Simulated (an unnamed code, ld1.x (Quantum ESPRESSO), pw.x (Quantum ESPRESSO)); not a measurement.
# Rb (Z = 37): does the PAW potential hold in the solid?

```
Element                 : Rb (Z = 37)
Generator               : ld1.x (Quantum ESPRESSO) 7.5
Type                    : PAW
Functional              : LDA (PW92)
Relativity              : scalar-relativistic
Frozen core             : [Ar] 3d10
Valence charge          : 9
Reference configuration : 4s2 4p6 5s1 5p0
Partial waves           : 4s (bound): rcut 2.05, rcutus 2.45 bohr; 5s (bound): rcut 2.05, rcutus 2.45 bohr; 4p (bound): rcut 2.35, rcutus 2.60 bohr; 5p (bound, empty): rcut 2.35, rcutus 2.60 bohr; 4d channel at 0.4 Ry: rcut 2.10, rcutus 2.55 bohr; 4d channel at 2.9 Ry: rcut 2.10, rcutus 2.55 bohr
Local potential         : all-electron potential smoothed inside 1.85 bohr (lloc = -1)
Core correction         : Bessel-smoothed model core inside 1.50 bohr
Augmentation charge     : PSQ, inside the norm-conserving radii
```

Crystal test: bcc Rb in pw.x 7.5, no spin, 9³ k-points, Fermi–Dirac smearing 0.01 Ry, cutoffs 40/320 Ry. The lattice is a test structure that the element need not adopt, and mesh and smearing are coarse.

pw.x input:

```
&control
  calculation='scf', prefix='x', pseudo_dir='./', outdir='./tmp', tstress=.true., disk_io='none'
/
&system
  ibrav=0, nat=1, ntyp=1, ecutwfc=40, ecutrho=320, nbnd=12,
  occupations='smearing', smearing='fd', degauss=0.01
/
&electrons
  conv_thr=1e-09, mixing_beta=0.4, electron_maxstep=70
/
ATOMIC_SPECIES
Rb 1.0 Rb.UPF
CELL_PARAMETERS angstrom
  -2.69053614 2.69053614 2.69053614
  2.69053614 -2.69053614 2.69053614
  2.69053614 2.69053614 -2.69053614
ATOMIC_POSITIONS crystal
Rb 0.0000 0.0000 0.0000
K_POINTS automatic
9 9 9 0 0 0
```

```bash
pw.x < Rb.scf.in > Rb.scf.out
```

**Question.** How does the run end?

**Answer.** Failed (cdiaghg: S matrix not positive definite). The atomic test gives a lowest overlap eigenvalue of -0.26 in the p channel. The ghost test of this file was not conclusive. Its overlap operator is not positive definite. The log shows:

```
Message from routine setup:
     using ibrav=0 with symmetry is DISCOURAGED, use correct ibrav instead
     lattice parameter (alat)  =       8.8064  a.u.
     unit-cell volume          =     525.7425 (a.u.)^3
     number of electrons       =         9.00
     number of Kohn-Sham states=           12
     kinetic-energy cutoff     =      40.0000  Ry
     charge density cutoff     =     320.0000  Ry
     scf convergence threshold =      1.0E-09
     Exchange-correlation= SLA  PW   NOGX NOGC
     number of k points=    35  Fermi-Dirac smearing, width (Ry)=  0.0100
     iteration #  1     ecut=    40.00 Ry     beta= 0.40
     total energy              =    -232.70200469 Ry
     estimated scf accuracy    <       0.00143672 Ry
     iteration #  2     ecut=    40.00 Ry     beta= 0.40
     total energy              =    -232.70197136 Ry
     estimated scf accuracy    <       0.00029042 Ry
     iteration #  3     ecut=    40.00 Ry     beta= 0.40
     Error in routine cdiaghg (44):
     S matrix not positive definite
```
